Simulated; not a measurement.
Method: DFT PBE, scalar-relativistic, plane waves, PAW. Settings: cutoff 420 eV, Γ-centred meshes spaced at most about 0.3 Å⁻¹, and about 0.25 Å⁻¹ or finer for metals (2π included), Gaussian smearing. No spin polarisation.

Temperature and zero-point effects are left out.

Compare these two cells of Hf3GeRu, each relaxed at this level.

A.

```
CELL_PARAMETERS angstrom
7.20972 0.00000 0.00000
-3.60486 6.24380 0.00000
0.00000 0.00000 4.61458
ATOMIC_POSITIONS crystal
Hf 0.19498 0.80502 0.25000
Hf 0.38996 0.19498 0.75000
Hf 0.19498 0.38996 0.25000
Hf 0.80502 0.19498 0.75000
Hf 0.61004 0.80502 0.25000
Hf 0.80502 0.61004 0.75000
Ge 0.00000 0.00000 0.00000
Ge 0.00000 0.00000 0.50000
Ru 0.33333 0.66667 0.75000
Ru 0.66667 0.33333 0.25000
```

B.

```
CELL_PARAMETERS angstrom
4.94500 0.00000 0.00000
0.00000 4.94500 0.00000
0.00000 0.00000 4.94500
ATOMIC_POSITIONS crystal
Hf 0.50000 0.00000 0.00000
Hf 0.00000 0.50000 0.00000
Hf 0.00000 0.00000 0.50000
Ge 0.50000 0.50000 0.50000
Ru 0.00000 0.00000 0.00000
```

Question: Which would you expect to be lower, and how large is the difference?

Answer: A is lower, by 167 meV/atom. A has space group P6_3/mmc (No. 194), 20.8 Å³/atom and no gap on its mesh; B has the antiperovskite type, space group Pm-3m (No. 221), 24.2 Å³/atom and no gap. Counting Hf or Ru atoms around Ge (for each partner element, those within 1.25 times its shortest distance or 1.15 times the sum of covalent radii, where it is the nearest in units of that sum or under 1.3; the shortest distance is added where it is long for a bond), A has Ge 6 and B has Ge 12 from 3.5 Å. A holds Ge–Ge chains (shortest 2.31 Å); in B the shortest Ge–Ge distance is 4.95 Å. The denser one is the lower, and pressure would at first widen the difference. Even the lower one lies +0.16 eV/atom against the reference forms of the elements (uncorrected), so neither is stable at this level. In A, Hf has 2 Ge at 2.69 Å, 2 Ru at 2.88 Å, 2 Hf at 2.99 Å and 4 Hf at 3.35 Å; around Ge lie 2 Ge at 2.31 Å and 6 Hf at 2.69 Å; around Ru lie 6 Hf at 2.88 Å. In B, Hf is surrounded by 2 Ru at 2.47 Å, 4 Ge at 3.50 Å and 8 Hf at 3.50 Å; Ge is surrounded by 12 Hf at 3.50 Å; around Ru lie 6 Hf at 2.47 Å. Both come from invented guesses.

Spin–orbit coupling, which can matter for Hf, is left out. Cells relaxed within their symmetry can be saddle points.
